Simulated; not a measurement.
TaTe:

```xyz
2
Lattice="3.6169 0.0000 0.0000 0.0000 3.6169 0.0000 0.0000 0.0000 3.6169" Properties=species:S:1:pos:R:3 pbc="T T T"
Ta    0.0000    0.0000    0.0000
Te    1.8085    1.8085    1.8085
```

The cell was built by a generator and needn't be a form met in nature.

Base run:

| Property | Result |
| --- | --- |
| Program | unnamed code |
| Functional | r2SCAN |
| Potentials or basis | built-in PAW |
| Cutoff | 500 eV (not typed: the program's choice for these potentials) |
| k mesh | 7 × 7 × 7 |
| Occupations | fermi-dirac, width 0.05 eV |
| Spin | no spin polarisation |

Its results: band gap on the k mesh none (metal or under the smearing width); pressure -18.2 GPa.

**Question.** The run is repeated on the same cell with these changes: functional from r2SCAN to BLYP; cutoff from 500 eV (not typed: the program's choice for these potentials) to 420 eV (not typed: the program's choice for these potentials). What comes out?

**Answer.** Band gap on the k mesh none (metal or under the smearing width); pressure -9.8 GPa.

Caveats: spin-orbit coupling is left out, which moves the levels of the heavy elements; the PAW data sets come from PBE, with cores solved anew for the run's functional, which leaves a small shift of forces and pressure; so large a pressure means that the cell lies far from this level's equilibrium, or that cutoff or potentials fall short (some runs).

Wall times with 2 atoms in the input: BLYP band structure, 2.7 s; r2SCAN band structure, 4.5 s. They ran on 2 threads of Intel Xeon at 2.7 GHz. Launch command: `dft run input.yaml --threads 2 --pin off --max-ram 5632MiB --backend cpu --events-out ev --progress --plain --runs-dir out`. This isn't a like-for-like benchmark. The hosts were shared with other jobs. The program was a development build.
